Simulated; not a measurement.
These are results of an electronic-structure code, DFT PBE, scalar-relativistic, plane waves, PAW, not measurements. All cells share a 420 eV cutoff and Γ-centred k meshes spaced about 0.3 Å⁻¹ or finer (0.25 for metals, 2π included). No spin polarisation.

These relaxed cells of Si₂Sn both derive from the diamond lattice, more or less distorted, and differ in how Si and Sn are arranged on its sites.

Cell 1.

```
CELL_PARAMETERS angstrom
4.02966 0.00000 0.00000
-2.01483 3.48979 0.00000
0.00000 0.00000 10.52424
ATOMIC_POSITIONS crystal
Si 0.66667 0.33333 0.17905
Si 0.00000 0.00000 0.11278
Si 0.33333 0.66667 0.82095
Si 0.00000 0.00000 0.88722
Sn 0.33333 0.66667 0.57143
Sn 0.66667 0.33333 0.42857
```

Cell 2.

```
CELL_PARAMETERS angstrom
-2.03609 6.22512 2.93739
2.03609 -6.22512 2.93739
2.03609 6.22512 -2.93739
ATOMIC_POSITIONS crystal
Si 0.79187 0.36073 0.43115
Si 0.20813 0.63927 0.56885
Si 0.42958 0.36073 0.06885
Si 0.57042 0.63927 0.93115
Sn 0.16234 0.41234 0.75000
Sn 0.83766 0.58766 0.25000
```

Question: Which of the two orders is favoured, and by what margin per atom?

Answer: Cell 2 (Imma) is lower; cell 1 (P-3m1) lies 74 meV/atom higher. Cell 2, 24.8 Å³/atom, no gap on its mesh: Si has 3 Si at 2.37–2.42 Å and 1 Sn at 2.62 Å; Sn has 2 Si at 2.62 Å and 2 Sn at 2.79 Å. Cell 1, 24.7 Å³/atom, no gap on its mesh: Si on its first site is surrounded by 3 Si at 2.43 Å and 1 Sn at 2.63 Å; Si on its second site has 4 Si at 2.37–2.43 Å; around Sn lie 1 Si at 2.63 Å and 3 Sn at 2.77 Å.

The zero gap of Imma may come from the functional, which often closes small gaps. With atoms moved at random, cell 1 and cell 2 came back. Other orderings may lie lower.

The preference for the Imma order, by 74 meV/atom, probably reflects how each arrangement accommodates the larger Sn atom. In the P-3m1 cell, Sn forms a continuous buckled bilayer that must share its in-plane lattice with the smaller Si layers. The Sn–Sn bonds keep nearly their natural length only because the bilayer buckles more strongly, which pushes all the Sn–Sn–Sn angles well below tetrahedral and costs sp³ bonding energy. In the Imma cell, Sn forms zigzag chains: the angle within a chain is similarly narrow, but most of the other angles at Sn stay close to tetrahedral.

Imma also has more Si–Sn bonds and fewer Si–Si and Sn–Sn bonds. Bond polarity is unlikely to be the main driving force, however, since the two elements differ little in electronegativity and mix poorly in the bulk. That poor miscibility also means that the preference for one order over the other does not show that either would resist separation into Si and Sn.

Wall time of the runs, where recorded: PBE cell relaxation (2 runs, 6 atoms), 85 s to 2.6 min each on one thread; PBE phonon run, 20 min on 3 threads. They ran on Intel Xeon Platinum 8488C (Sapphire Rapids). Launch command of the longest: `dft run input.yaml --threads 3 --pin off --max-ram 7680MiB --backend cpu --events-out ev --progress --plain --runs-dir out`. The times give a sense of scale, and aren't a controlled comparison. The hosts were shared with other jobs. The program was a development build.
